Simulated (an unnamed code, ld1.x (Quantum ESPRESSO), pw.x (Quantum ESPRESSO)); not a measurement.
**lanthanum: does the TM potential hold in the solid?**

| Property | Result |
| --- | --- |
| Element | lanthanum (La) |
| Generator | ld1.x (Quantum ESPRESSO) 7.5 |
| Type | norm-conserving Troullier–Martins (Kleinman–Bylander form) |
| Functional | PBE |
| Relativity | scalar-relativistic |
| Frozen core | [Xe] |
| Valence charge | 3 |
| Reference configuration | 4f0 5d1 6s2 6p0 |
| Partial waves | 6s (bound): rc 3.10 bohr; 5d (bound): rc 2.15 bohr; 4f (bound, empty): rc 1.90 bohr; 6p (bound, empty): rc 4.05 bohr |
| Local potential | the p channel |
| Core correction | Bessel-smoothed model core, default radius (core density twice the valence density) |

Crystal test: sc La in pw.x 7.5, no spin, 10³ k-points, Fermi–Dirac smearing 0.01 Ry, cutoffs 50/200 Ry. The reference is all-electron LAPW (unnamed code) with the same functional, mesh and smearing; V0 and B0 come from Birch–Murnaghan fits to the pressures at five volumes. Errors are pseudo minus all-electron; Δ is the rms difference of the E(V) curves that follow from these fits, minima aligned, over ±6 % about the mean V0. Mesh and smearing are coarse, so the numbers serve the comparison and aren't converged zero-temperature values; the lattice is a test structure that the element need not adopt.

```csv
V (Å³/atom),P all-electron (GPa),P pseudo (GPa)
35.159,1.20,12.41
36.084,0.55,10.81
37.009,-0.04,9.38
37.934,-0.56,8.10
38.859,-1.03,6.95
```

All-electron: a0 = 3.331 Å (V0 = 36.94 Å³/atom), B0 = 22.3 GPa.

Pseudopotential: mean pressure error (GPa): +9.50. The pressure does not cross zero within the volumes sampled, so no fit is given. The largest radius (4.05 bohr) exceeds half the bond length (3.15 bohr), so the spheres overlap, which is one possible source of error among others. This is a poor potential for the solid. The logarithmic derivative shows an extra or strongly shifted pseudo pole above the reference energy (s near 1.15 Ry).

Problem. At the middle volume, how do free energy and pressure move when the wave cutoff is lowered (ecutrho kept at four times it)?

Solution.

```tsv
cutoff (Ry)	shift of F (meV/atom)	shift of P (GPa)
22	+33.2	+0.79
30	+27.0	+0.76
40	+18.5	+0.54
```

The run at the middle volume (56 k-points, 7 iterations) took about 6 s on one core of a shared host (Intel(R) Xeon(R) Platinum 8488C, 192 threads, 1488 GiB, load 30).
